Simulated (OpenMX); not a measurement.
Set up this calculation in OpenMX 3.8.5, as the native input.

| Item | Value |
| --- | --- |
| Task | single point |
| Functional | PBE |
| Potentials or basis | OpenMX 2013 PBE set, Pt7.0-s3p2d2f1, Te7.0-s3p2d2f1, grid cutoff 500 Ry |
| k mesh | 5 × 5 × 5 |
| Occupations | fermi-dirac, width 0.05 eV |
| Spin | no spin polarisation |
| Mixing scheme | rmm-diisk |
| SCF threshold | 1e-08 Ha |
| Solver | band |
| Max SCF cycles | 100 |

TePt:

```
CELL_PARAMETERS angstrom
0.00000 3.20119 3.20119
3.20119 0.00000 3.20119
3.20119 3.20119 0.00000
ATOMIC_POSITIONS crystal
Pt 0.00000 0.00000 0.00000
Te 0.25000 0.25000 0.25000
```

Measurements of this composition are mostly on another form, of space group No. 166.

One way to write it, as run:

TePt.dat

```
System.CurrrentDirectory             ./
System.Name                          TePt
DATA.PATH                            ./DFT_DATA13
level.of.stdout                      1
level.of.fileout                     0
Species.Number                       2
<Definition.of.Atomic.Species
  Pt  Pt7.0-s3p2d2f1         Pt_PBE13
  Te  Te7.0-s3p2d2f1         Te_PBE13
Definition.of.Atomic.Species>

Atoms.Number                         2
Atoms.SpeciesAndCoordinates.Unit     FRAC
<Atoms.SpeciesAndCoordinates
    1  Pt    0.0000000000    0.0000000000    0.0000000000   8.000  8.000
    2  Te    0.2500000000    0.2500000000    0.2500000000   8.000  8.000
Atoms.SpeciesAndCoordinates>

Atoms.UnitVectors.Unit               Ang
<Atoms.UnitVectors
     0.0000000000    3.2011852474    3.2011852474
     3.2011852474    0.0000000000    3.2011852474
     3.2011852474    3.2011852474    0.0000000000
Atoms.UnitVectors>

scf.XcType                           GGA-PBE
scf.SpinPolarization                 off
scf.ElectronicTemperature            580.226
scf.energycutoff                     500.0
scf.maxIter                          100
scf.EigenvalueSolver                 band
scf.Kgrid                            5 5 5
scf.Mixing.Type                      rmm-diisk
scf.Init.Mixing.Weight               0.05
scf.Min.Mixing.Weight                0.001
scf.Max.Mixing.Weight                0.3
scf.Mixing.History                   25
scf.Mixing.StartPulay                8
scf.criterion                        1.0e-8
scf.stress.tensor                    on
MD.Type                              nomd
```

Potentials or basis: OpenMX 2013 PBE set, Pt7.0-s3p2d2f1, Te7.0-s3p2d2f1, grid cutoff 500 Ry.

Command:

```sh
$ openmx TePt.dat -nt 1 > TePt.std
```

Results of the run:

| Item | Value |
| --- | --- |
| Pressure | -7.5 GPa |
| Band gap on the k mesh | none (metal or under the smearing width) |
| Mulliken charges | Pt +0.38; Te -0.38 e |

Caveat: Mulliken charges move with the basis; the basis of atomic orbitals isn't converged, which shifts pressures, moduli and gaps.

Run time: 66 s on 1 thread of Arm Neoverse V2 (shared host), peak memory 0.89 GiB.
